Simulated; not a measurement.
## Relaxation path: LiSe (FeSe-type layer)

DFT, PBEsol, PAW with the program's default frozen-core files, scalar-relativistic; a Γ-centred 9×9×1 k mesh, Fermi–Dirac smearing of 0.03 eV, no spin polarisation. The run relaxes the plane's vectors and the atoms.

Command: `dft run input.yaml --threads 2 --pin off --max-ram 5120MiB --backend cpu --events-out ev --progress --plain --runs-dir out` It took 46 s on 2 threads of Arm Neoverse V1 (shared host), peak memory 0.64 GiB.

```yaml
crystal:
  lattice:
    - [3.9184, 0.0, 0.0]
    - [0.0, 3.9184, 0.0]
    - [0.0, 0.0, 22.0]
  atoms:
    - { symbol: Li, position: [0.0, 0.0, 0.5] }
    - { symbol: Li, position: [0.5, 0.5, 0.5] }
    - { symbol: Se, position: [0.0, 0.5, 0.5676363636] }
    - { symbol: Se, position: [0.5, 0.0, 0.4323636364] }
  periodic: [true, true, false]
kpoints:
  mp_grid: { grid: [9, 9, 1] }
scf:
  occupations: { method: fermi_dirac, width: 0.03 }
hamiltonian:
  xc: pbesol
  pseudopotentials: { kind: paw }
output:
  forces: true
  stress: true
relax:
  f_tol: 0.01
  max_steps: 60
  cell: {}
```

The program lengthens the vector along the normal, which doesn't repeat.

Each step lists its free energy a cell above the last geometry, the cell vectors (Å), and Cartesian positions (Å) with forces (eV/Å).

The first step:

```
step 1  dF = 576.39 meV
  cell 3.9184 0.0000 0.0000  0.0000 3.9184 0.0000  0.0000 0.0000 29.7520
  Li 0.0000 0.0000 11.0000   0.0000 0.0000 0.0000
  Li 1.9592 1.9592 11.0000   0.0000 0.0000 0.0000
  Se 0.0000 1.9592 12.4880   0.0000 0.0000 0.2452
  Se 1.9592 0.0000 9.5120   0.0000 0.0000 -0.2452
```

The PAW files were made under PBE.

**Question.** Where does the relaxation end, and by which steps?

**Answer.** After 9 geometries, with a shortest distance of 2.356 Å. The further steps:
```
step 2  dF = 537.65 meV
  cell 3.8877 0.0000 0.0000  0.0000 3.8877 0.0000  0.0000 0.0000 29.7520
  Li 0.0000 0.0000 11.0000   0.0000 0.0000 0.0000
  Li 1.9439 1.9439 11.0000   0.0000 0.0000 0.0000
  Se 0.0000 1.9439 12.5568   0.0000 0.0000 0.2409
  Se 1.9439 0.0000 9.4432   0.0000 0.0000 -0.2409
step 3  dF = 418.88 meV
  cell 3.8172 0.0000 0.0000  0.0000 3.8172 0.0000  0.0000 0.0000 29.7520
  Li 0.0000 0.0000 11.0000   0.0000 0.0000 0.0000
  Li 1.9086 1.9086 11.0000   0.0000 0.0000 0.0000
  Se 0.0000 1.9086 12.7516   0.0000 0.0000 -0.0997
  Se 1.9086 0.0000 9.2484   0.0000 0.0000 0.0997
step 4  dF = 365.22 meV
  cell 3.6643 0.0000 0.0000  0.0000 3.6643 0.0000  0.0000 0.0000 29.7520
  Li 0.0000 0.0000 11.0000   0.0000 0.0000 0.0000
  Li 1.8321 1.8321 11.0000   0.0000 0.0000 0.0000
  Se 0.0000 1.8321 12.9468   0.0000 0.0000 -0.7600
  Se 1.8321 0.0000 9.0532   0.0000 0.0000 0.7600
step 5  dF = 166.54 meV
  cell 3.5559 0.0000 0.0000  0.0000 3.5559 0.0000  0.0000 0.0000 29.7520
  Li 0.0000 0.0000 11.0000   0.0000 0.0000 0.0000
  Li 1.7779 1.7779 11.0000   0.0000 0.0000 0.0000
  Se 0.0000 1.7779 12.9026   0.0000 0.0000 -0.4858
  Se 1.7779 0.0000 9.0974   0.0000 0.0000 0.4858
step 6  dF = 6.29 meV
  cell 3.3646 0.0000 0.0000  0.0000 3.3646 0.0000  0.0000 0.0000 29.7520
  Li 0.0000 0.0000 11.0000   0.0000 0.0000 0.0000
  Li 1.6823 1.6823 11.0000   0.0000 0.0000 0.0000
  Se 0.0000 1.6823 12.8308   0.0000 0.0000 0.1366
  Se 1.6823 0.0000 9.1692   0.0000 0.0000 -0.1366
step 7  dF = 10.13 meV  (not accepted)
  cell 3.2850 0.0000 0.0000  0.0000 3.2850 0.0000  0.0000 0.0000 29.7520
  Li 0.0000 0.0000 11.0000   0.0000 0.0000 0.0000
  Li 1.6425 1.6425 11.0000   0.0000 0.0000 0.0000
  Se 0.0000 1.6425 12.8885   0.0000 0.0000 -0.1545
  Se 1.6425 0.0000 9.1115   0.0000 0.0000 0.1545
step 8  dF = 0.13 meV
  cell 3.3367 0.0000 0.0000  0.0000 3.3367 0.0000  0.0000 0.0000 29.7520
  Li 0.0000 0.0000 11.0000   0.0000 0.0000 0.0000
  Li 1.6684 1.6684 11.0000   0.0000 0.0000 0.0000
  Se 0.0000 1.6684 12.8561   0.0000 0.0000 0.0038
  Se 1.6684 0.0000 9.1439   0.0000 0.0000 -0.0038
step 9  dF = 0.00 meV
  cell 3.3314 0.0000 0.0000  0.0000 3.3314 0.0000  0.0000 0.0000 29.7520
  Li 0.0000 0.0000 11.0000   0.0000 0.0000 0.0000
  Li 1.6657 1.6657 11.0000   0.0000 0.0000 0.0000
  Se 0.0000 1.6657 12.8579   0.0000 0.0000 -0.0020
  Se 1.6657 0.0000 9.1421   0.0000 0.0000 0.0020
step 10  dF = 1.12 meV  (same geometry on a basis chosen anew; earlier energies don't compare to the last digit)
  cell 3.3314 0.0000 0.0000  0.0000 3.3314 0.0000  0.0000 0.0000 29.7520
  Li 0.0000 0.0000 11.0000   0.0000 0.0000 0.0000
  Li 1.6657 1.6657 11.0000   0.0000 0.0000 0.0000
  Se 0.0000 1.6657 12.8579   0.0000 0.0000 -0.0020
  Se 1.6657 0.0000 9.1421   0.0000 0.0000 0.0020
```
